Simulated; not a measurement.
**CsCl-type BaHg**

Computed with an electronic-structure code (plane waves, PAW, 420 eV cutoff): PBE, scalar-relativistic, no spin polarisation, 8×8×8 k-mesh, Gaussian smearing of 0.05 eV. The datasets are the program's generated set soft_2.

```cif
data_structure
_symmetry_space_group_name_H-M 'P 1'
_symmetry_Int_Tables_number 1
_cell_length_a 4.2064
_cell_length_b 4.2064
_cell_length_c 4.2064
_cell_angle_alpha 90.000
_cell_angle_beta 90.000
_cell_angle_gamma 90.000
_cell_volume 74.43
loop_
_atom_site_label
_atom_site_type_symbol
_atom_site_fract_x
_atom_site_fract_y
_atom_site_fract_z
_atom_site_occupancy
Ba1 Ba 0.00000 0.00000 0.00000 1
Hg1 Hg 0.50000 0.50000 0.50000 1
```

The structure was built from a prototype; whether the compound forms in it isn't claimed.

The geometry was relaxed with PBE and stays fixed; the gap of the first row includes a band path, the others are on their meshes. A negative pressure means that the level wants a smaller cell.

| level | k-mesh | gap (eV) | P (GPa) | rough cost (core-min) |
| --- | --- | --- | --- | --- |
| PBE | 8×8×8 | metal | 0.0 | – |
| PBE with spin–orbit coupling | 8×8×8 | metal | -0.3 | 0.4 |
| PBEsol | 8×8×8 | metal | -1.9 | 0.05 |

Question: Give the gap and the pressure for LDA (8×8×8).

Answer: Gap zero (metallic), pressure -3.2 GPa; cost about 3 core-seconds.

Question: What do the gap and the pressure become under r²SCAN (8×8×8, 500 eV)?

Answer: Gap zero (metallic), pressure -0.8 GPa; cost about 8 core-seconds.

**Reading the ladder.**

To first order a pressure P at this geometry moves the equilibrium volume by ΔV/V ≈ P/B0, with B0 = 23 GPa from PBE's equation of state: PBE with spin–orbit coupling −0.34/22.5 = −1.5 %, about 36.7 Å³/atom; r²SCAN −0.76/22.5 = −3.4 %, about 36.0 Å³/atom; PBEsol −1.93/22.5 = −8.5 %, about 34.0 Å³/atom (from 37.21). These are estimates, not relaxations, and those over 6 % overshoot where the cell shrinks, since it stiffens.

The pressures rise from LDA over PBEsol to PBE. The gradient terms favour an uneven density and so weaken the binding; PBEsol's are smaller than PBE's, and LDA has none.

Pressures are a third of the stress tensor's trace; costs are rough, on shared cores (Arm Neoverse V2).
